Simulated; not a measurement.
# Relaxing tantalum (omega (AlB2-type))

These are results of DFT, PBEsol, plane waves (420 eV) with PAW, scalar-relativistic, not measurements. The PAW files were generated under PBE, with cores re-solved for the functional.

k-point mesh 8×8×11, Fermi-Dirac smearing 0.1 eV, no spin polarisation. Cell and atoms relax.

Starting structure:

```yaml
crystal:
  lattice:
    - [4.6735112553, 0.0, 0.0]
    - [-2.3367556276, 4.047379472, 0.0]
    - [0.0, 0.0, 2.8648623995]
  atoms:
    - { symbol: Ta, position: [0.0, 0.0, 0.0] }
    - { symbol: Ta, position: [0.3333333333, 0.6666666667, 0.5] }
    - { symbol: Ta, position: [0.6666666667, 0.3333333333, 0.5] }
hamiltonian:
  xc: pbesol
  pseudopotentials:
    kind: paw
    paw:
      Ta: "pseudopotentials/Ta.paw"
basis:
  ecutwfc: 420
  fft_grid_basis: typed
kpoints:
  mp_grid: { grid: [8, 8, 11], shift: [0, 0, 0] }
magnetization:
  spin_polarized: false
scf:
  occupations: { method: fermi_dirac, width: 0.1 }
relax:
  max_steps: 60
  f_tol: 0.01
  cell: {}
```

What cell does the relaxation end in?

P6/mmm with a = 4.806 Å, c = 2.699 Å (c/a = 0.562); 18.00 Å³ per atom against 18.06 at the start (-0.4 %).

How much energy does the relaxation gain?

88.2 meV per atom.

Cost: the PBEsol relaxation behind this (3 atoms in its input) took 11 s on 2 threads (processor not recorded). The program was a development build.
